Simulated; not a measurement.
Computed with an electronic-structure code, DFT PBE, scalar-relativistic, plane waves, PAW. Settings: cutoff 420 eV, Γ-centred meshes spaced at most about 0.3 Å⁻¹, and about 0.25 Å⁻¹ or finer for metals (2π included), Gaussian smearing. Spin is collinear in cells that carry moments; the others ran without spin or lost their moments.

Temperature and zero-point effects are left out.

Compare these two cells of YAlC4N4, each relaxed at this level.

1. (parallel moments up to 0.3 μB)

```
CELL_PARAMETERS angstrom
6.26583 0.00000 0.00000
0.00000 6.26583 0.00000
0.00000 0.00000 6.26583
ATOMIC_POSITIONS crystal
Y 0.00000 0.00000 0.00000
Al 0.50000 0.50000 0.50000
C 0.22131 0.22131 0.22131
C 0.22131 0.77869 0.77869
C 0.77869 0.22131 0.77869
C 0.77869 0.77869 0.22131
N 0.33053 0.33053 0.33053
N 0.33053 0.66947 0.66947
N 0.66947 0.33053 0.66947
N 0.66947 0.66947 0.33053
```

2. (no moments)

```
CELL_PARAMETERS angstrom
6.24137 0.00000 0.00000
0.00000 6.24137 0.00000
0.00000 0.00000 6.24137
ATOMIC_POSITIONS crystal
Y 0.50000 0.50000 0.50000
Al 0.00000 0.00000 0.00000
C 0.18147 0.18147 0.18147
C 0.18147 0.81853 0.81853
C 0.81853 0.18147 0.81853
C 0.81853 0.81853 0.18147
N 0.29105 0.29105 0.29105
N 0.29105 0.70895 0.70895
N 0.70895 0.29105 0.70895
N 0.70895 0.70895 0.29105
```

Task: Which placement of the atoms is lower in energy, and by how much?

Result: Cell 2 is lower, by 13 meV/atom. The two share one framework of sites and differ in which element sits where. Cell 1 has space group P-43m (No. 215), 24.6 Å³/atom and no gap on its mesh; cell 2 has space group P-43m (No. 215), 24.3 Å³/atom and no gap. The shortest distance is 1.19 Å (C–N) in cell 1 and 1.18 Å (C–N) in cell 2. Their magnetic states differ too. Even the lower one lies +0.09 eV/atom against the reference forms of the elements (uncorrected), a margin that errors in the energy of the gaseous reference can exceed. In cell 1, Y is surrounded by 4 C at 2.40 Å; Al is surrounded by 4 N at 1.84 Å; C has 1 N at 1.19 Å and 1 Y at 2.40 Å; around N lie 1 C at 1.19 Å and 1 Al at 1.84 Å. In cell 2, around Y lie 4 N at 2.26 Å; Al is surrounded by 4 C at 1.96 Å; around C lie 1 N at 1.18 Å and 1 Al at 1.96 Å; N is surrounded by 1 C at 1.18 Å and 1 Y at 2.26 Å. Both come from invented guesses. The lowest form computed isn't among them: it has space group Cm (No. 8), 17.6 Å³/atom and lies 79 meV/atom below the best shown.

For metals, differences of a few meV/atom aren't resolved. The magnetic state reached may not be the lowest.
